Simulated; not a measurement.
**Ga₂Se: from a trial structure to a relaxed crystal**

All numbers below come from DFT PBE, scalar-relativistic, plane waves, PAW. Cutoff 420 eV, Γ-centred k mesh, Gaussian smearing, no spin polarisation in the final step.

Ga₂Se was placed on the Fe2P structure type (P-62m, No. 189), with Se in place of P, Ga in place of Fe, at a guessed volume.

```xyz
9
Lattice="6.7946 0.0000 0.0000 -3.3973 5.8843 0.0000 0.0000 0.0000 3.9736" Properties=species:S:1:pos:R:3 pbc="T T T"
Ga    1.7395    0.0000    0.0000
Ga    2.5276    4.3779    0.0000
Ga   -0.8697    1.5064    0.0000
Ga    4.0021    0.0000    1.9868
Ga    1.3963    2.4184    1.9868
Ga   -2.0010    3.4659    1.9868
Se    0.0000    3.9229    0.0000
Se    3.3973    1.9614    0.0000
Se    0.0000    0.0000    1.9868
```

Cell and atoms relax at zero pressure; the relaxation can't lower the symmetry of the start. After a coarse first stage the cell is made exact in the group found at 0.06 Å.

The zero of energy is the elements' standard structures at the same level; no fitted shifts are applied.

Question: Which crystal results?

Answer: It keeps P-62m (No. 189). The result has the Fe2P structure. Conventional cell: a = 7.690 Å, c = 4.214 Å. Ga on Wyckoff site f (3 atoms of the primitive cell) has 4 Se at 2.84–2.96 Å, 2 Ga at 3.22 Å and 6 Ga at 3.49–3.60 Å; Ga on Wyckoff site g (3 atoms of the primitive cell) has 5 Se at 3.13–3.17 Å, 2 Ga at 3.22 Å and 4 Ga at 3.49 Å; Se on Wyckoff site c (2 atoms of the primitive cell) is coordinated by 3 Ga at 2.84 Å and 6 Ga at 3.13 Å; Se on Wyckoff site b (1 atom of the primitive cell) is coordinated by 6 Ga at 2.96 Å and 3 Ga at 3.17 Å.

```
Ga Se
1.0
     7.68993    0.00000    0.00000
    -3.84496    6.65967    0.00000
     0.00000    0.00000    4.21434
Ga Se
6 3
Direct
  0.27056 0.00000 0.00000
  0.72944 0.72944 0.00000
  0.00000 0.27056 0.00000
  0.58801 0.00000 0.50000
  0.41199 0.41199 0.50000
  0.00000 0.58801 0.50000
  0.33333 0.66667 0.00000
  0.66667 0.33333 0.00000
  0.00000 0.00000 0.50000
```

Question: What are its volume, energy, density and gap?

Answer: The volume per atom is 23.98 Å³ and the density is 5.04 g/cm³. The energy over the elements is -0.05 eV/atom and the gap on the 6×6×10 mesh is 0 eV (a metal).

The final run used a 6×6×10 mesh on its 9-atom cell and 0.10 eV smearing. The k mesh leaves about 4 meV/atom of noise in metals. Symmetry constrained the relaxation, so the result can be a saddle point. The steps took about 16 core-minutes in all.